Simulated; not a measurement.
The calculation used an electronic-structure code, DFT PBE, scalar-relativistic, plane waves, PAW. The screen uses 420 eV, coarse Γ-centred meshes (up to 0.6 Å⁻¹ on the start cell), Gaussian smearing of 0.2 eV, tolerances of 0.08 eV/Å and 0.8 GPa and 16 steps at most, with the symmetry of each start kept. No spin polarisation. Energies are free energies per atom, good to about 0.1 eV/atom between metallic cells, end volumes are rough, and groups of ends are read at 0.1 Å.

Two unrelaxed guesses for Zn2Pb3:

A.

```
Zn Pb
1.0
     4.67799    0.00000    0.00000
    -2.33899    4.05126    0.00000
     0.00000    0.00000    7.68400
Zn Pb
2 3
Direct
  0.00000 0.00000 0.13542
  0.00000 0.00000 0.86458
  0.00000 0.00000 0.50000
  0.33333 0.66667 0.58909
  0.66667 0.33333 0.41091
```

B.

```
Zn Pb
1.0
     5.68076    0.00000    0.00000
     0.00000    5.68076    0.00000
     0.00000    0.00000    4.61192
Zn Pb
2 3
Direct
  0.00000 0.00000 0.00000
  0.50000 0.50000 0.50000
  0.00000 0.50000 0.00000
  0.50000 0.00000 0.00000
  0.50000 0.50000 0.00000
```

Question: Does the order of the two change on relaxation?

Answer: As given, B is lower by 0.23 eV/atom. Relaxed, A is lower by 0.36 eV/atom, so the order turns round. A goes from P-3m1 at 29.1 Å³/atom to P-3m1 at 31.6 Å³/atom and gains 0.97 eV/atom. B goes from P4/mmm at 29.8 Å³/atom to P4/mmm at 42.0 Å³/atom and gains 0.38 eV/atom. The closest pair in A goes from Zn–Zn at 2.08 Å to Zn–Zn at 2.40 Å. The closest pair in B goes from Zn–Pb at 2.31 Å to Zn–Pb at 2.67 Å. At the end: counting all near atoms (those within 1.25 times the shortest distance at each site; a plus sign parts nearer from farther groups; a slash parts the counts of unlike sites), A has Zn 1+4, Pb 2/3 and B has Zn 2/4, Pb 4/2+4. The lowest end among all the guesses of this search lies 0.17 eV/atom under the better of the two.

These runs have no spin–orbit coupling, which can matter for Pb.

Cost: of two of the runs behind this (PBE cell relaxation; inputs of 5 atoms), the shorter needed 22 s of wall time and the longer 36 s, on one thread of Intel Xeon Platinum 8375C (Ice Lake). Launch command: `dft run input.yaml --threads 1 --pin off --max-ram 2560MiB --backend cpu --events-out ev --progress --plain --runs-dir out`. The hosts were shared, and the program was a development build.
